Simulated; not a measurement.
# ThTe (zincblende): how the settings move a single-point run

Aim: see which settings change the result for ThTe (zincblende), by how much, and at what cost.

Program: an electronic-structure code. Level of theory: reference: DFT PBE, scalar-relativistic, plane waves, PAW. These are calculated values, not measurements.

1 further run of the same task is left out (it didn't finish).

## (1) The starting structure

It takes space group F-43m (No. 216, cubic). The conventional cell has a = 7.076 Å, b = 7.076 Å, c = 7.076 Å, α = 90.00°, β = 90.00°, γ = 90.00°. Th (site symmetry -43m) has 4 Te at 3.06 Å as nearest neighbours. Te (site symmetry -43m) has 4 Th at 3.06 Å as nearest neighbours.

As a file:

```cif
data_structure
_symmetry_space_group_name_H-M 'P 1'
_symmetry_Int_Tables_number 1
_cell_length_a 5.0038
_cell_length_b 5.0038
_cell_length_c 5.0038
_cell_angle_alpha 60.000
_cell_angle_beta 60.000
_cell_angle_gamma 60.000
_cell_volume 88.59
loop_
_atom_site_label
_atom_site_type_symbol
_atom_site_fract_x
_atom_site_fract_y
_atom_site_fract_z
_atom_site_occupancy
Th1 Th 0.00000 0.00000 0.00000 1
Te1 Te 0.25000 0.25000 0.25000 1
```

## (2) Reference

Contents of input.yaml:

```yaml
crystal:
  lattice:
    - [0.0, 3.5382096368, 3.5382096368]
    - [3.5382096368, 0.0, 3.5382096368]
    - [3.5382096368, 3.5382096368, 0.0]
  atoms:
    - { symbol: Th, position: [0.0, 0.0, 0.0] }
    - { symbol: Te, position: [0.25, 0.25, 0.25] }
basis:
  ecutwfc: 420
  ecutrho_ratio: 4
kpoints:
  mp_grid: { grid: [8, 8, 8] }
hamiltonian:
  xc: pbe
scf:
  occupations: { method: gaussian, width: 0.05 }
output:
  forces: true
  stress: true
  eigenvalues: true
```

Launch:

```sh
dft run input.yaml --threads 2 --pin off --max-ram 3072MiB --backend cpu --events-out ev --progress --plain --runs-dir out
```

The main lines of its log:

```text
[...]
Basis set: ecut = 420 eV, 1759 PW (Γ), exchange–correlation on 72×72×72 points (8 copies of the dense FFT grid, shifted against one another)
[...]
k-points: 29 of 512 (time reversal used)
[...]
SCF iter   1: F=—  HF=-20214.013635 eV  |F-HF|=—  |Δ(HF+E_count)|=         —  Δρ=5.37e-3  dr2=3.91e-2  ethr=1.77e-3  ⟨swp⟩=5.3  Hψ=2483  notcnv=0
preconditioner: auto → LDOS  [metal: Δε(μ)=0.001 eV  Ē_g=5.547 eV  σ=0.050 eV  W_gap=0.01  n_scr=14 (ndim 8)  ℏωp=12.5 eV  f_vac=0.018  D(μ)=4.85/eV (n_scr^D=58)  β→1.0]
SCF iter   2: F=—  HF=-20214.005087 eV  |F-HF|=—  |Δ(HF+E_count)|=   8.55e-3  Δρ=2.18e-3  dr2=3.92e-3  ethr=1.40e-4  ⟨swp⟩=4.0  Hψ=1363  notcnv=0
[...]
SCF iter   7: F=—  HF=-20214.004854 eV  |F-HF|=—  |Δ(HF+E_count)|=   1.29e-7  Δρ=7.06e-6  dr2=1.38e-7  ethr=3.82e-9  ⟨swp⟩=2.1  Hψ=683  notcnv=0
SCF iter   8: F=-20214.004854 eV  HF=-20214.004854 eV  |F-HF|=2.57e-9  |Δ(HF+E_count)|=   1.92e-8  Δρ=1.94e-6  dr2=5.85e-9  ethr=3.57e-10  ⟨swp⟩=6.7  Hψ=2550  notcnv=0
[...]
SCF converged after 8 iterations
Free energy (F): -20214.004854 eV
[...]
E sigma→0 (E₀):  -20214.001601 eV
[...]
Fermi energy:    9.119245 eV
[...]
  P = ⅓ Tr σ = -0.0003 GPa (-0.003 kbar)
[...]
```

Wall time 1.4 s (2 threads of Intel Xeon 6975P-C (Granite Rapids), shared host); peak memory 0.47 GiB.

## (3) Changed: occupations.method tetrahedron_uncorrected, width left out

input.yaml: that of step 2 with these lines changed.

```diff
@@ -16,3 +16,3 @@
 scf:
-  occupations: { method: gaussian, width: 0.05 }
+  occupations: { method: tetrahedron_uncorrected }
 output:
@@ -20,2 +20,5 @@
   stress: true
-  eigenvalues: true
+  write_density: true
+  write_potential: true
+  elf: true
+  volumetric_format: npy
```

Launch:

```sh
dft run input.yaml --threads 2 --pin off --max-ram 3072MiB --backend cpu --events-out ev --progress --plain --runs-dir out
```

Log, shortened:

```text
Warning: RAYON_NUM_THREADS=2 ignored (pool sized by the plan → 2); use --threads N
[...]
Pseudopotentials: kind: paw
Pseudopotential: Th, paw, valence charge 12, recommended cutoff 420 eV (normal), Th.paw
Pseudopotential: Te, paw, valence charge 16, recommended cutoff 420 eV (normal), Te.paw
Functional definition: PBE
[...]
Crystal: 2 atoms, lattice volume = 88.589 Å³
Basis set: ecut = 420 eV, 1759 PW (Γ), exchange–correlation on 72×72×72 points (8 copies of the dense FFT grid, shifted against one another)
Bands: 18, of which v1, the nominal top of the filled ones, is band 14 counted from 1 (13 counted from 0)
Symmetry: 24 space group operations
Space group: F-43m (ITA 216), of the structure as read, at distance tolerance 4.5e-5 Å
k-points: 29 of 512 (time reversal used)
[...]
SCF iter   1: F=—  HF=-20214.004829 eV  |F-HF|=—  |Δ(HF+E_count)|=         —  Δρ=5.41e-3  dr2=3.94e-2  ethr=1.77e-3  ⟨swp⟩=5.5  Hψ=2523  notcnv=0
[...]
SCF iter   9: F=-20213.996167 eV  HF=-20213.996167 eV  |F-HF|=6.53e-9  |Δ(HF+E_count)|=   1.25e-7  Δρ=3.36e-6  dr2=1.65e-8  ethr=3.57e-10  ⟨swp⟩=10.8  Hψ=3670  notcnv=0
[...]
SCF converged after 9 iterations
Free energy (F): -20213.996167 eV
[...]
E sigma→0 (E₀):  -20213.996167 eV
Entropy (-TS):   -0.000571 eV (-0.286 meV/atom)
Fermi energy:    9.142167 eV
[...]
--- Forces (eV/Å), atoms counted from 1 ---
  atom   1  Th     0.00000000     0.00000000    -0.00000000
  atom   2  Te    -0.00000000    -0.00000000    -0.00000000
[...]
--- Stress (GPa, compression-positive) ---
       -0.021882      -0.000000      -0.000000
       -0.000000      -0.021882      -0.000000
       -0.000000      -0.000000      -0.021882
  P = ⅓ Tr σ = -0.0219 GPa (-0.219 kbar)
--- Band table (eV; the first three rows and the last of 29) ---
  k-point 0: bands = ["-31.8165", "-28.5805", "-28.5805", "-28.5805", "-28.5619", "-28.5619", "-9.7025", "-9.7025", "-9.7025", "-3.3481", "4.8774", "4.8774", "4.8774", "8.2022", "9.6297", "9.6297", "9.8479", "9.8479"]
[...]
```

Wall time 1.6 s (2 threads of Intel Xeon 6975P-C (Granite Rapids), shared host); peak memory 0.46 GiB.

Changing the smearing moves the energy by +2.7 meV/atom (σ→0 values).

## (4) Variant: ecutwfc 450 eV

input.yaml: that of step 2 with these lines changed.

```diff
@@ -9,3 +9,3 @@
 basis:
-  ecutwfc: 420
+  ecutwfc: "450 eV"
   ecutrho_ratio: 4
@@ -20,2 +20 @@
   stress: true
-  eigenvalues: true
```

Launch:

```sh
dft run input.yaml --threads 2 --pin off --max-ram 3072MiB --backend cpu --events-out ev --progress --plain --runs-dir out
```

Log, shortened:

```text
Warning: RAYON_NUM_THREADS=2 ignored (pool sized by the plan → 2); use --threads N
[...]
[... 4 set-up lines as earlier in the session ...]
[...]
Crystal: 2 atoms, lattice volume = 88.589 Å³
Basis set: ecut = 450 eV, 1917 PW (Γ), exchange–correlation on 72×72×72 points (8 copies of the dense FFT grid, shifted against one another)
Bands: 18, of which v1, the nominal top of the filled ones, is band 14 counted from 1 (13 counted from 0)
[... 2 set-up lines as earlier in the session ...]
k-points: 29 of 512 (time reversal used)
[...]
SCF iter   1: F=—  HF=-20214.014503 eV  |F-HF|=—  |Δ(HF+E_count)|=         —  Δρ=5.37e-3  dr2=3.91e-2  ethr=1.77e-3  ⟨swp⟩=5.3  Hψ=2491  notcnv=0
[...]
SCF iter   8: F=-20214.005652 eV  HF=-20214.005652 eV  |F-HF|=2.58e-9  |Δ(HF+E_count)|=   2.06e-8  Δρ=1.98e-6  dr2=6.09e-9  ethr=3.57e-10  ⟨swp⟩=5.1  Hψ=2018  notcnv=0
[...]
SCF converged after 8 iterations
Free energy (F): -20214.005652 eV
[...]
E sigma→0 (E₀):  -20214.002398 eV
Entropy (-TS):   -0.006507 eV (-3.254 meV/atom)
Fermi energy:    9.119153 eV
[...]
--- Forces (eV/Å), atoms counted from 1 ---
  atom   1  Th     0.00000000    -0.00000000    -0.00000000
  atom   2  Te    -0.00000000     0.00000000    -0.00000000
[...]
--- Stress (GPa, compression-positive) ---
       -0.002001       0.000000      -0.000000
        0.000000      -0.002001      -0.000000
       -0.000000      -0.000000      -0.002001
  P = ⅓ Tr σ = -0.0020 GPa (-0.020 kbar)
```

Run time: 1.4 s. Hardware: 2 threads of Intel Xeon 6975P-C (Granite Rapids), shared host; peak memory 0.41 GiB.

Changing the cutoff leaves the energy as it was (-0.4 meV/atom).

## (5) Variant: ecutwfc 58.8 Ry

input.yaml: that of step 2 with these lines changed.

```diff
@@ -9,3 +9,3 @@
 basis:
-  ecutwfc: 420
+  ecutwfc: "58.8 Ry"
   ecutrho_ratio: 4
@@ -20,2 +20,5 @@
   stress: true
-  eigenvalues: true
+  write_density: true
+  write_potential: true
+  elf: true
+  volumetric_format: npy
```

Launch:

```sh
dft run input.yaml --threads 2 --pin off --max-ram 3072MiB --backend cpu --events-out ev --progress --plain --runs-dir out
```

Log, shortened:

```text
Warning: RAYON_NUM_THREADS=2 ignored (pool sized by the plan → 2); use --threads N
[...]
[... 4 set-up lines as earlier in the session ...]
[...]
Crystal: 2 atoms, lattice volume = 88.589 Å³
Basis set: ecut = 800.0147556320471 eV, 4573 PW (Γ), exchange–correlation on 96×96×96 points (8 copies of the dense FFT grid, shifted against one another)
Bands: 18, of which v1, the nominal top of the filled ones, is band 14 counted from 1 (13 counted from 0)
[... 2 set-up lines as earlier in the session ...]
k-points: 29 of 512 (time reversal used)
[...]
SCF iter   1: F=—  HF=-20214.016052 eV  |F-HF|=—  |Δ(HF+E_count)|=         —  Δρ=5.36e-3  dr2=3.90e-2  ethr=1.77e-3  ⟨swp⟩=5.9  Hψ=2591  notcnv=0
[...]
SCF iter   8: F=-20214.007078 eV  HF=-20214.007078 eV  |F-HF|=3.17e-10  |Δ(HF+E_count)|=   3.55e-8  Δρ=2.10e-6  dr2=9.08e-9  ethr=3.57e-10  ⟨swp⟩=10.3  Hψ=3549  notcnv=0
[...]
SCF converged after 8 iterations
Free energy (F): -20214.007078 eV
[...]
E sigma→0 (E₀):  -20214.003824 eV
Entropy (-TS):   -0.006508 eV (-3.254 meV/atom)
Fermi energy:    9.118980 eV
[...]
--- Forces (eV/Å), atoms counted from 1 ---
  atom   1  Th     0.00000000    -0.00000000    -0.00000000
  atom   2  Te    -0.00000000    -0.00000000     0.00000000
[...]
--- Stress (GPa, compression-positive) ---
       -0.005019       0.000000      -0.000000
        0.000000      -0.005019      -0.000000
       -0.000000      -0.000000      -0.005019
  P = ⅓ Tr σ = -0.0050 GPa (-0.050 kbar)
--- Band table (eV; the first three rows and the last of 29) ---
  k-point 0: bands = ["-31.8183", "-28.5771", "-28.5771", "-28.5771", "-28.5587", "-28.5587", "-9.7035", "-9.7035", "-9.7035", "-3.3438", "4.8805", "4.8805", "4.8805", "8.1985", "9.6296", "9.6296", "9.8453", "9.8453"]
[...]
```

It took 4.1 s on 2 threads of Intel Xeon 6975P-C (Granite Rapids), shared host; peak memory 0.55 GiB.

Changing the cutoff moves the energy by -1.1 meV/atom. More plane waves (800.015 against 420 eV) lower the energy, so the reference carries about that much basis error.

## (6) Changing settings: pseudopotentials.kind nc, dispersion d4

input.yaml: that of step 2 with these lines changed.

```diff
@@ -15,2 +15,4 @@
   xc: pbe
+  pseudopotentials: { kind: nc }
+  dispersion: d4
 scf:
@@ -20,2 +22,5 @@
   stress: true
-  eigenvalues: true
+  write_density: true
+  write_potential: true
+  elf: true
+  volumetric_format: npy
```

Launch:

```sh
dft run input.yaml --threads 2 --pin off --max-ram 3072MiB --backend cpu --events-out ev --progress --plain --runs-dir out
```

Log, shortened:

```text
Warning: basis.ecutwfc = 420 eV is below the records' recommended 1120 eV, and the density's cutoff is lower with it unless basis.ecutrho_ratio is high enough to keep the records' density cutoff: compare with a run at a higher cutoff
Warning: basis.ecutrho_ratio = 4 (ecutrho = 1680 eV) is below the records' recommended 4480 eV
Warning: RAYON_NUM_THREADS=2 ignored (pool sized by the plan → 2); use --threads N
[...]
Pseudopotentials: kind: nc
Pseudopotential: Th, nc, valence charge 22, recommended cutoff 950 eV (normal), Th.nc.paw
Pseudopotential: Te, nc, valence charge 16, recommended cutoff 1120 eV (normal), Te.nc.paw
[... 1 set-up line as earlier in the session ...]
[...]
Crystal: 2 atoms, lattice volume = 88.589 Å³
Basis set: ecut = 420 eV, 1759 PW (Γ), exchange–correlation on 72×72×72 points (8 copies of the dense FFT grid, shifted against one another)
Bands: 23, of which v1, the nominal top of the filled ones, is band 19 counted from 1 (18 counted from 0)
[... 2 set-up lines as earlier in the session ...]
k-points: 29 of 512 (time reversal used)
[...]
SCF iter   1: F=—  HF=-7553.797861 eV  |F-HF|=—  |Δ(HF+E_count)|=         —  Δρ=3.41e-1  dr2=3.35e1  ethr=3.10e-3  ⟨swp⟩=7.6  Hψ=3958  notcnv=0
[...]
SCF iter   7: F=-7535.854455 eV  HF=-7535.854455 eV  |F-HF|=4.00e-9  |Δ(HF+E_count)|=   2.30e-7  Δρ=7.63e-6  dr2=7.53e-8  ethr=2.63e-10  ⟨swp⟩=20.9  Hψ=8075  notcnv=0
[...]
SCF converged after 7 iterations
Free energy (F): -7535.854455 eV
[...]
E sigma→0 (E₀):  -7535.852581 eV
Entropy (-TS):   -0.003747 eV (-1.874 meV/atom)
Fermi energy:    10.843415 eV
[...]
--- Forces (eV/Å), atoms counted from 1 ---
  atom   1  Th     0.00000000    -0.00000000    -0.00000000
  atom   2  Te    -0.00000000     0.00000000    -0.00000000
[...]
--- Stress (GPa, compression-positive) ---
       -1.689199       0.000000      -0.000000
        0.000000      -1.689199      -0.000000
       -0.000000      -0.000000      -1.689199
  P = ⅓ Tr σ = -1.6892 GPa (-16.892 kbar)
--- Band table (eV; the first three rows and the last of 29) ---
  k-point 0: bands = ["-76.6571", "-76.6571", "-76.6571", "-76.5659", "-76.5659", "-32.3036", "-24.4371", "-24.4371", "-24.4371", "-24.0136", "-24.0136", "-9.3830", "-9.3830", "-9.3830", "-3.3190", "6.1869", "6.1869", "6.1869", "9.3298", "11.3640", "11.3640", "12.5248", "12.5248"]
[...]
```

It took 2.2 s on 2 threads of Intel Xeon 6975P-C (Granite Rapids), shared host; peak memory 0.38 GiB.

After a change of potentials the difference of the totals has no physical meaning; the pressure goes from 0.0 to -1.7 GPa. The dispersion term changed too. The cutoff is far under what these potentials recommend, so these values carry a basis error that can be large.

## (7) All runs together

| run | ending | energy change | pressure (GPa) | gap (eV) | force (eV/Å) | cycles | time |
| --- | --- | --- | --- | --- | --- | --- | --- |
| reference | converged | 0 | 0.0 | 0.00 | 0.00 | 8 | 1.4 s |
| 1: occupations.method tetrahedron_uncorrected, width left out | converged | +2.7 meV/atom (σ→0) | 0.0 | 0.00 | 0.00 | 9 | 1.6 s |
| 2: ecutwfc 450 eV | converged | -0.4 meV/atom | 0.0 | 0.00 | 0.00 | 8 | 1.4 s |
| 3: ecutwfc 58.8 Ry | converged | -1.1 meV/atom | 0.0 | 0.00 | 0.00 | 8 | 4.1 s |
| 4: pseudopotentials.kind nc, dispersion d4 | converged | not comparable | -1.7 | 0.00 | 0.00 | 7 | 2.2 s |

Times don't compare one to one where runs were asked for different outputs or read a saved state (see the inputs); cycles may leave out searches for a lower state.

Residual by cycle in the longest SCF loop of each run; runs are numbered as in the table. The quantity is the density residual dr2, in eV.

```
cycle  reference    run 1   run 2    run 3    run 4
    1     0.0391   0.0394  0.0391    0.039     33.5
    2    0.00392  0.00806  0.0039  0.00334    0.533
    3    0.00111   0.0016  0.0011  0.00106   0.0212
    4     2.2e-4   3.0e-4  2.2e-4   2.3e-4  0.00222
    5     1.7e-5   8.2e-5  1.7e-5   1.8e-5   9.8e-5
    6     1.1e-6   1.2e-5  1.1e-6   8.2e-7   2.0e-6
    7     1.4e-7   9.8e-7  1.4e-7   1.0e-7   7.5e-8
    8     5.9e-9   1.9e-7  6.1e-9   9.1e-9        -
    9          -   1.6e-8       -        -        -
```

**Reading.** Run 4 ran under the cutoff that the potentials recommend, as the log warns, so basis error is mixed into its values, and swamps them where the cutoff is far short.
